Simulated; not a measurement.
# Relaxation: ZnGa$_{2}$Te$_{4}$

Launch command:

```bash
dft run input.yaml --threads 2 --pin off --max-ram 2560MiB --backend cpu --events-out ev --progress --plain --runs-dir out
```

Input:

```yaml
crystal:
  lattice:
    - [0.0, 5.944024, 0.0]
    - [5.944024, 0.0, 0.0]
    - [2.972012, 2.972012, -6.05354]
  atoms:
    - { symbol: Ga, position: [0.5, 0.5, 0.0] }
    - { symbol: Zn, position: [0.0, 0.0, 0.0] }
    - { symbol: Ga, position: [0.75, 0.25, 0.5] }
    - { symbol: Te, position: [0.375, 0.375, 0.75] }
    - { symbol: Te, position: [0.625, 0.125, 0.25] }
    - { symbol: Te, position: [0.875, 0.875, 0.75] }
    - { symbol: Te, position: [0.125, 0.625, 0.25] }
  symmetry: { tolerance: 0.0003 }
kpoints:
  mp_grid: { grid: [4, 4, 4], shift: [0, 0, 0] }
magnetization:
  spin_polarized: false
scf:
  occupations: { method: fermi_dirac, width: 0.1252 }
  lower_state_search: "off"
hamiltonian:
  pseudopotentials: { kind: paw }
  xc: r2scan
basis:
  ecutwfc: 500
  fft_grid_basis: typed
relax:
  max_steps: 80
  cell: { p_target: 0.0 }
output:
  forces: true
  stress: true
  eigenvalues: true
  bader: true
  populations: true
  elf: true
  write_potential: true
  volumetric_format: npy
  dos:
    e_range: [-12, 8]
    de: 0.05
    projected: { site_lists: { Ga: [Ga], Te: [Te], Zn: [Zn] } }
checkpoint:
  read: saved_state
```

Origin of the cell: a known structure type with other elements, at an estimated volume, so it need not be a known compound.

The saved state is a converged single point of the same cell.

Output (shortened):

```
band count auto-derived: 63 (N_el = 102.0; filled up to band 51; 62 by the electrons, moments and atoms)
Pseudopotentials: kind: paw
Pseudopotential: Ga, paw, valence charge 13, recommended cutoff 500 eV (meta_gga), Ga.paw
Pseudopotential: Zn, paw, valence charge 12, recommended cutoff 500 eV (meta_gga), Zn.paw
Pseudopotential: Te, paw, valence charge 16, recommended cutoff 500 eV (meta_gga), Te.paw
Functional definition: r2SCAN
  exchange = r2scan_x(k0 = k0, k1 = k1, a1 = a1)
  correlation = r2scan_c
Crystal: 7 atoms, lattice volume = 213.880 Å³
Basis set: ecut = 500 eV, 5463 PW (Γ), exchange–correlation on 180×180×216 points (64 copies of the dense FFT grid, shifted against one another)
Bands: 63, of which v1, the nominal top of the filled ones, is band 51 counted from 1 (50 counted from 0)
[… 13 lines left out …]
Initial density: read from a saved state, or passed on in memory by an earlier SCF of this step, an earlier step, the calling program or the single point that the run made first
Functional: x = r2scan, c = r2scan; τ floored in thin density (d = 2e-4 eV/Å³)
SCF iter   1: F=-38888.540799 eV  HF=-38888.539460 eV  Δρ=7.01e-4  dr2=4.10e-4  dr2_τ=3.73e-5
SCF iter   2: F=-38888.540925 eV  HF=-38888.540691 eV  Δρ=3.81e-4  dr2=1.46e-4  dr2_τ=9.01e-6
SCF iter   3: F=-38888.540961 eV  HF=-38888.540964 eV  Δρ=6.49e-5  dr2=9.84e-6  dr2_τ=1.85e-7
SCF iter   4: F=-38888.540949 eV  HF=-38888.540950 eV  Δρ=4.00e-5  dr2=1.99e-6  dr2_τ=6.62e-8
SCF iter   5: F=-38888.540951 eV  HF=-38888.540951 eV  Δρ=1.73e-5  dr2=2.89e-7  dr2_τ=1.58e-8
SCF iter   6: F=-38888.540951 eV  HF=-38888.540951 eV  Δρ=5.11e-6  dr2=3.68e-8  dr2_τ=2.05e-9
relax step   1: F+E_penalty+E_count = -38888.540951 eV  Δ(F+E_penalty+E_count) = +0.000e0 eV  max|allowed force component| = 4.851e-1 eV/Å  Δτ_max = 0.0000 Å  P = +2.569 GPa  Ω = 213.880 Å³ […]
relax step   2: F+E_penalty+E_count = -38888.753144 eV  Δ(F+E_penalty+E_count) = -2.122e-1 eV  max|allowed force component| = 2.039e-1 eV/Å  Δτ_max = 0.1949 Å  P = -0.953 GPa  Ω = 216.845 Å³ […]
relax step   3: F+E_penalty+E_count = -38888.788680 eV  Δ(F+E_penalty+E_count) = -3.554e-2 eV  max|allowed force component| = 1.010e-2 eV/Å  Δτ_max = 0.0548 Å  P = -0.125 GPa  Ω = 216.330 Å³ […]
relax step   4: F+E_penalty+E_count = -38888.789697 eV  Δ(F+E_penalty+E_count) = -1.016e-3 eV  max|allowed force component| = 2.534e-3 eV/Å  Δτ_max = 0.0049 Å  P = +0.040 GPa  Ω = 215.306 Å³ […]
relax step   5: F+E_penalty+E_count = -38888.789760 eV  Δ(F+E_penalty+E_count) = -6.297e-5 eV  max|allowed force component| = 1.512e-3 eV/Å  Δτ_max = 0.0005 Å  P = +0.009 GPa  Ω = 215.454 Å³ […]
relax step   6: F+E_penalty+E_count = -38888.790110 eV  Δ(F+E_penalty+E_count) = -3.508e-4 eV  max|allowed force component| = 1.492e-3 eV/Å  Δτ_max = 0.0000 Å  P = +0.010 GPa  Ω = 215.454 Å³  stress off target by 1.71e-2 GPa […]
SCF 6 converged in 6 iterations: F = -38888.790110 eV  dr2 = 3.00e-11
basis re-selected at this cell: Δ(F+E_penalty+E_count) = -3.508e-4 eV, ΔP = +0.001 GPa vs the last step (what re-selecting the basis moved, of the pressure what is left beyond the Pulay corre […]
SCF converged after 6 iterations
Free energy (F): -38888.790110 eV
Harris-Foulkes:  -38888.790110 eV  (|F-HF|=3.64e-11)
Internal energy: -38888.789191 eV  (E = F + TS)
E sigma→0 (E₀):  -38888.789651 eV
Entropy (-TS):   -0.000919 eV (-0.131 meV/atom)
Fermi energy:    7.408244 eV
--- Per-component energies (eV) ---
  E_band       = -1336.850599
  E_kinetic    = 1079.463708
  E_local      = -11944.969821  (includes V_loc(G=0)·N_el)
  E_nonlocal   = 231.285527
  E_hartree    = 6353.292070
  E_xc         = -707.148726
  E_vxc        = -615.988230  (∫ρ·V_xc dr)
  E_paw        = -24605.475279  (= ΣΔE_a)
  E_vpaw       = -2829.535536  (= ΣTr[D̂ρ^β])
  E_aug_tail   = -0.000288  (compensation charges beyond the density's cutoff)
  E_vtau       = 36.309829  (kinetic-family band-sum trace: ∫τ·v_τ [+ j·A + Jᵃ·Aᵃ] dr)
  E_ewald      = -9294.887045
  E_core_change = -0.349337  (= ΣΔE_core)
  E_smearing   = -0.000919  (= −TS)
  Σ components = -38888.790110   (vs F -38888.790110, Δ=0.00e0)
--- Forces (eV/Å), atoms counted from 1 ---
  atom   1  Ga     0.000000     0.000000    -0.000000
  atom   2  Zn     0.000000     0.000000    -0.000000
  atom   3  Ga     0.000000     0.000000    -0.000000
  atom   4  Te    -0.001082     0.000179     0.001492
  atom   5  Te     0.000179     0.001082    -0.001492
  atom   6  Te     0.001082    -0.000179     0.001492
  atom   7  Te    -0.000179    -0.001082    -0.001492
  max |Σ_I F_I| component: 8.46e-17 eV/Å
--- Stress (GPa, compression-positive) ---
        0.017116      -0.000000      -0.000000
        0.000000       0.017116       0.000000
       -0.000000       0.000000      -0.003331
  P = ⅓ Tr σ = 0.0103 GPa (0.103 kbar)
--- Relaxed structure (5 steps of the walk, 5 accepted, 1 SCFs on fresh bases) ---
  F+E_penalty+E_count = -38888.790110 eV   max|allowed force component| = 1.492e-3 eV/Å   (the final SCF, on the basis selected at the relaxed cell)
  cell:  # Å, volume = 215.4541 Å³
    - [0.0, 6.016681, 0.0]
    - [6.016681, 0.0, 0.0]
    - [3.008341, 3.008341, -5.951696]
  atoms:
    - { symbol: Ga, position: [0.5, 0.5, -4.899e-19] }
    - { symbol: Zn, position: [6.632e-19, 2.501e-19, -4.899e-19] }
    - { symbol: Ga, position: [0.75, 0.25, 0.5] }
    - { symbol: Te, position: [0.370685, 0.397505, 0.735013] }
    - { symbol: Te, position: [0.602495, 0.105699, 0.264987] }
    - { symbol: Te, position: [0.894301, 0.867482, 0.735013] }
    - { symbol: Te, position: [0.132518, 0.629315, 0.264987] }
--- Löwdin populations: 7 sites ---
  site symbol       q [e]
     0     Ga     13.1120
     1     Zn     10.8452
     2     Ga     13.1197
     3     Te     16.1277
     4     Te     16.1277
     5     Te     16.1277
     6     Te     16.1277
  spilling = 0.004043 (of n_electrons = 102.000000)
--- Bader charges: 7 sites ---
  site symbol  charge [e]  shift [e]
     0     Ga      0.6951     0.0006
     1     Zn      0.5779     0.0028
     2     Ga      0.6928     0.0006
     3     Te     -0.4914     0.0010
     4     Te     -0.4915     0.0010
     5     Te     -0.4915     0.0010
     6     Te     -0.4915     0.0010
  estimated error of the sums over rays = 4.3e-4 e
```

Before:

Space group I-4 (No. 82); the run's cell has a = 5.944 Å, b = 5.944 Å, c = 7.370 Å, α = 66.22°, β = 66.22°, γ = 90.00°. Shortest distances: Ga–Te 2.59 Å, Te–Zn 2.59 Å.

The relaxed structure.

Space group I-4 (No. 82); the run's cell has a = 6.017 Å, b = 6.017 Å, c = 7.316 Å, α = 65.72°, β = 65.72°, γ = 90.00°. Shortest distances: Ga–Te 2.64 Å, Te–Zn 2.66 Å.

* Free energy lowered by: 35.6 meV/atom
* Volume change: 0.74 %
* Final pressure: 0.01 GPa
* Relaxation steps listed: 6

Caveats: no spin-orbit coupling, though heavy elements are present; the relaxation held the start's symmetry, so the end may be a saddle point.

The run took 5.4 min on 2 threads of Arm Neoverse N1 (shared host), peak memory 1.1 GiB, from a saved density.
